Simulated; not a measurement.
Relaxing chromium (beta-Sn type)

Theory: DFT, PBEsol, plane waves (420 eV) with PAW, scalar-relativistic. (PAW data from PBE, frozen cores regenerated.)

k-point mesh 14×14×10, Fermi-Dirac smearing 0.05 eV, starting moments 1.50 ×2 μB. Cell and atoms relax.

Starting structure:

```yaml
crystal:
  lattice:
    - [-2.2592229202, 2.2592229202, 1.2335357144]
    - [2.2592229202, -2.2592229202, 1.2335357144]
    - [2.2592229202, 2.2592229202, -1.2335357144]
  atoms:
    - { symbol: Cr, position: [0.0, 0.0, 0.0], spin: 1.5 }
    - { symbol: Cr, position: [0.75, 0.25, 0.5], spin: 1.5 }
hamiltonian:
  xc: pbesol
  pseudopotentials:
    kind: paw
    paw:
      Cr: "pseudopotentials/Cr.paw"
basis:
  ecutwfc: 420
  fft_grid_basis: typed
kpoints:
  mp_grid: { grid: [14, 14, 10], shift: [0, 0, 0] }
magnetization:
  spin_polarized: true
scf:
  occupations: { method: fermi_dirac, width: 0.05 }
relax:
  max_steps: 60
  f_tol: 0.01
  cell: {}
```

What cell does the relaxation end in?

Fddd with a = 2.359 Å, b = 4.842 Å, c = 7.948 Å; 11.35 Å³ per atom against 12.59 at the start (-9.9 %).

The cell has left the beta-Sn structure type; it ends in Fddd.

How much energy does the relaxation gain?

590.9 meV per atom.

The k-point mesh keeps fewer symmetry operations than the starting structure has, so the cell can leave it.

Which magnetic state does it end in?

non-magnetic.

Cost: the PBEsol relaxation behind this (2 atoms in its input) took 4.9 min on 2 threads of Arm Neoverse V2. The host was shared, so the time is rough. The program was a development build.
